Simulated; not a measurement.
**Calculated with an electronic-structure code: EuCl$_{2}$, settings compared**

The input file (plane waves):

```yaml
crystal:
  lattice:
    - [3.51699781, 3.51699781, 0.0]
    - [-3.51699781, 3.51699781, 0.0]
    - [0.0, 0.0, 7.03399561]
  atoms:
    - { symbol: Eu, position: [0.0, 0.0, 0.0], spin: 6.9 }
    - { symbol: Eu, position: [0.5, 0.5, 0.5], spin: 6.9 }
    - { symbol: Cl, position: [0.5, 0.0, 0.25] }
    - { symbol: Cl, position: [0.0, 0.5, 0.75] }
    - { symbol: Cl, position: [0.5, 0.0, 0.75] }
    - { symbol: Cl, position: [0.0, 0.5, 0.25] }
kpoints:
  mp_grid: { grid: [4, 4, 3], shift: [0, 0, 0] }
magnetization:
  spin_polarized: true
scf:
  occupations: { method: gaussian, width: 0.0112 }
hamiltonian:
  pseudopotentials: { kind: paw }
  xc: pbe
  hubbard:
    projectors: all-electron-ortho-atomic
    sites: [{ species: Eu, l: f, u_eff: 5.68 }]
basis:
  ecutwfc: 420
output:
  forces: true
  stress: true
  eigenvalues: true
relax:
  max_steps: 40
  cell: {}
```

The command:

```bash
dft run input.yaml --threads 1 --pin off --max-ram 2560MiB --backend cpu --events-out ev --progress --plain --runs-dir out
```

Origin of the cell: a known structure type with other elements, at an estimated volume, so it need not be a known compound.

Output of this run (shortened):

```
Eu: projections on atomic orbitals take those of the free atom [Kr 4d10] 4f7 5s2 5p6 5d0 6s2, of charge +0.00 (hamiltonian.pseudopotentials.projection_atoms); the dataset's partial waves leav […]
Cl: projections on atomic orbitals take those of the free atom [Ne] 3s2 3p5, of charge +0.00 (hamiltonian.pseudopotentials.projection_atoms); the dataset's partial waves leave at most 2.1e-7 […]
Pseudopotentials: kind: paw
Pseudopotential: Eu, paw, valence charge 17, recommended cutoff 420 eV (normal), Eu.paw
Pseudopotential: Cl, paw, valence charge 7, recommended cutoff 420 eV (normal), Cl.paw
Functional definition: PBE
  exchange = pbe_x(kappa = kappa, mu = beta*pi^2/3)
  correlation = pbe_c(beta = beta)
Crystal: 6 atoms, lattice volume = 174.011 Å³
Basis set: ecut = 420 eV, 3411 PW (Γ), exchange–correlation on 72×72×96 points (8 copies of the dense FFT grid, shifted against one another)
Bands: 46, of which v1, the nominal top of the filled ones, is band 31 counted from 1 (30 counted from 0)
Symmetry: 32 space group operations
[… 8 lines left out …]
Initial density: superposition of atomic densities (chi_scale 0.1, normalization cell)
Starting moments: Σ|m| = 13.8 μB on 2 of 6 sites
Functional: x = pbe(κ = 0.804, μ = 0.219515), c = pbe(β = 0.066725)
SCF iter   1: F=—  HF=-21861.516976 eV  Δρ=2.25e-1  dr2=6.39e0  dr2_m=6.14e1  M=14.000 μB ∫|m|=14.482 μB
SCF iter   2: F=—  HF=-21847.758516 eV  Δρ=4.06e-2  dr2=1.72e0  dr2_m=1.18e0  M=14.000 μB ∫|m|=14.284 μB  defer=113
SCF iter   3: F=—  HF=-21852.969088 eV  Δρ=8.41e-3  dr2=2.99e-1  dr2_m=1.70e-2  M=14.000 μB ∫|m|=14.225 μB  defer=113
SCF iter   4: F=—  HF=-21858.424272 eV  Δρ=4.69e-3  dr2=4.55e-2  dr2_m=1.64e-2  M=14.000 μB ∫|m|=14.208 μB  defer=114
SCF iter   5: F=—  HF=-21862.188226 eV  Δρ=4.60e-3  dr2=1.53e-2  dr2_m=1.38e-2  M=14.000 μB ∫|m|=14.194 μB  defer=113
[… 4 lines left out …]
SCF iter  10: F=—  HF=-21865.121350 eV  Δρ=5.78e-5  dr2=1.60e-5  dr2_m=1.90e-6  M=14.000 μB ∫|m|=14.173 μB  defer=108
SCF iter  11: F=—  HF=-21865.121398 eV  Δρ=7.71e-6  dr2=1.04e-6  dr2_m=1.14e-9  M=14.000 μB ∫|m|=14.173 μB  defer=108
SCF iter  12: F=-21865.121401 eV  HF=-21865.121400 eV  Δρ=3.23e-6  dr2=8.70e-8  dr2_m=3.33e-9  M=14.000 μB ∫|m|=14.173 μB
SCF iter  13: F=-21865.121401 eV  HF=-21865.121401 eV  Δρ=7.84e-7  dr2=1.04e-9  dr2_m=2.23e-10  M=14.000 μB ∫|m|=14.173 μB
SCF iter  14: F=-21865.121401 eV  HF=-21865.121401 eV  Δρ=1.30e-7  dr2=2.10e-11  dr2_m=8.79e-12  M=14.000 μB ∫|m|=14.173 μB
relax step   1: F+E_penalty+E_count = -21865.121401 eV  Δ(F+E_penalty+E_count) = +0.000e0 eV  max|allowed force component| = 6.072e-18 eV/Å  Δτ_max = 0.0000 Å  P = -0.199 GPa  Ω = 174.011 Å³ […]
relax step   2: F+E_penalty+E_count = -21865.122336 eV  Δ(F+E_penalty+E_count) = -9.355e-4 eV  max|allowed force component| = 1.070e-17 eV/Å  Δτ_max = 0.0000 Å  P = -0.000 GPa  Ω = 173.005 Å³ […]
relax step   3: F+E_penalty+E_count = -21865.122023 eV  Δ(F+E_penalty+E_count) = +3.130e-4 eV  max|allowed force component| = 1.164e-17 eV/Å  Δτ_max = 0.0000 Å  P = -0.000 GPa  Ω = 173.005 Å³  stress off target by 5.99e-4 GPa […]
WARN: a single-point calculation of the run's input, under the relaxation's own `scf.mixing.negative_modes` where the relaxation goes by `scf.lower_state_search: light` itself or types `scf.m […]
SCF 1 converged in 12 iterations: F = -21865.122023 eV  dr2 = 8.76e-8
SCF converged after 7 iterations
Magnetization: 14.0000 μB (38.0000 up, 24.0000 down)
Absolute magnetization: 14.1730 μB (∫|ρ↑−ρ↓|, with the PAW one-centre terms)
Spin contamination: 0.0125 ħ² per cell (⟨S²⟩ above its minimum at these occupations)
Per-site moments (μB) at R_I (Å): [(6.901025, 1.253971), (6.901025, 1.253971), (-0.016542, 1.253971), (-0.016542, 1.253971), (-0.016542, 1.253971), (-0.016542, 1.253971)]
Free energy (F): -21865.122023 eV
Harris-Foulkes:  -21865.122023 eV  (|F-HF|=2.18e-11)
Internal energy: -21865.122023 eV  (E = F + TS)
E sigma→0 (E₀):  -21865.122023 eV
Fermi energy:    7.136384 eV
--- Per-component energies (eV) ---
  E_band       = -205.024847
  E_kinetic    = 1341.134921
  E_local      = -5633.572673  (includes V_loc(G=0)·N_el)
  E_nonlocal   = 1083.191110
  E_hartree    = 2191.972940
  E_xc         = -781.367218
  E_vxc        = -891.743033  (∫ρ·V_xc dr)
  E_hubbard    = 0.110267  (on-site DFT+U / exact-exchange correction)
  E_vhub       = -39.582935  (the Hubbard potential's part of the band-sum identity)
  E_paw        = -15425.221975  (= ΣΔE_a)
  E_vpaw       = -448.398525  (= ΣTr[D̂ρ^β])
  E_aug_tail   = 0.000362  (compensation charges beyond the density's cutoff)
  E_ewald      = -4641.369756
  E_smearing   = -0.000000  (= −TS)
  Σ components = -21865.122023   (vs F -21865.122023, Δ=0.00e0)
--- Forces (eV/Å), atoms counted from 1 ---
  atom   1  Eu     0.000000     0.000000     0.000000
  atom   2  Eu     0.000000    -0.000000     0.000000
  atom   3  Cl    -0.000000    -0.000000    -0.000000
  atom   4  Cl    -0.000000    -0.000000    -0.000000
  atom   5  Cl    -0.000000     0.000000    -0.000000
  atom   6  Cl    -0.000000     0.000000     0.000000
  max |Σ_I F_I| component: 1.21e-17 eV/Å
--- Stress (GPa, compression-positive) ---
       -0.000599      -0.000000       0.000000
        0.000000      -0.000599       0.000000
        0.000000       0.000000      -0.000198
  P = ⅓ Tr σ = -0.0005 GPa (-0.005 kbar)
--- Relaxed structure (2 steps of the walk, 2 accepted, 1 SCFs on fresh bases) ---
  F+E_penalty+E_count = -21865.122023 eV   max|allowed force component| = 1.164e-17 eV/Å   (the final SCF, on the basis selected at the relaxed cell)
  cell:  # Å, volume = 173.0048 Å³
    - [3.510131, 3.510131, 0.0]
    - [-3.510131, 3.510131, 0.0]
    - [0.0, 0.0, 7.020719]
  atoms:
    - { symbol: Eu, position: [0.0, 0.0, 0.0] }
    - { symbol: Eu, position: [0.5, 0.5, 0.5] }
    - { symbol: Cl, position: [0.5, 0.0, 0.25] }
    - { symbol: Cl, position: [0.0, 0.5, 0.75] }
    - { symbol: Cl, position: [0.5, 0.0, 0.75] }
    - { symbol: Cl, position: [0.0, 0.5, 0.25] }
```

The same input was run again with these changes:

1. `scf.mixing.algorithm` default → msr1; `scf.mixing.beta` default → 0.05; `scf.mixing.ndim` default → 2; `scf.occupations.method` gaussian → cold; `scf.occupations.width` 0.0112 → 0.001
2. `scf.occupations.width` 0.0112 → default; `scf.occupations.method` gaussian → tetrahedron_uncorrected
3. `kpoints.mp_grid.shift` [0, 0, 0] → [0.5, 0.5, 0.5]
4. `scf.initial_density.chi_scale` default → 0.1; `scf.occupations.method` gaussian → methfessel_paxton; `scf.occupations.width` 0.0112 → 0.025

| run | end | SCF iterations | volume (Å³/atom) | max force component (eV/Å) | moment (μB) | ΔE(σ→0) (meV/atom) |
| --- | --- | --- | --- | --- | --- | --- |
| base | converged | 39 | 28.83 | 0.000 | 14.00 | 0 |
| 1 | converged | 73 | 28.83 | 0.000 | 14.00 | 0.00 |
| 2 | converged | 39 | 28.83 | 0.000 | 14.00 | 0.00 |
| 3 | converged | 37 | 28.83 | 0.000 | 14.00 | -0.12 |
| 4 | converged | 37 | 28.83 | 0.000 | 14.00 | 0.00 |

Energies are compared only where functional, datasets, charge and starting cell are the same.

Caveats of the base run: no spin-orbit coupling, though heavy elements are present; one start, so the magnetic state may not be the lowest; the end state was compared with a single point and may differ; the relaxation held the start's symmetry, so the end may be a saddle point.

Run 2: forces and stress under tetrahedra may miss the slope of the energy.

The base run ran for 81 s of wall time on 1 CPU thread(s) of a shared host, from the program's own first density.
